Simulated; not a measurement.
## Relaxing lead (simple cubic)

Method: DFT, PBE, plane waves (420 eV) with PAW, scalar-relativistic.

k-point mesh 10×10×10, Fermi-Dirac smearing 0.1 eV, no spin polarisation. Cell and atoms relax.

Starting structure:

```
Pb
1.0
     3.19966    0.00000    0.00000
     0.00000    3.19966    0.00000
     0.00000    0.00000    3.19966
Pb
1
Direct
  0.00000 0.00000 0.00000
```

Q: The pressure at the start is 1.9 GPa. By how much does the volume change?

A: From 32.76 to 34.38 Å³ per atom, 5.0 %. The final cell has a = 3.252 Å.

Q: How much energy does the relaxation gain?

A: 9.2 meV per atom.

The PBE relaxation behind this took 8.5 s on one thread (processor not recorded). The program was a development build.
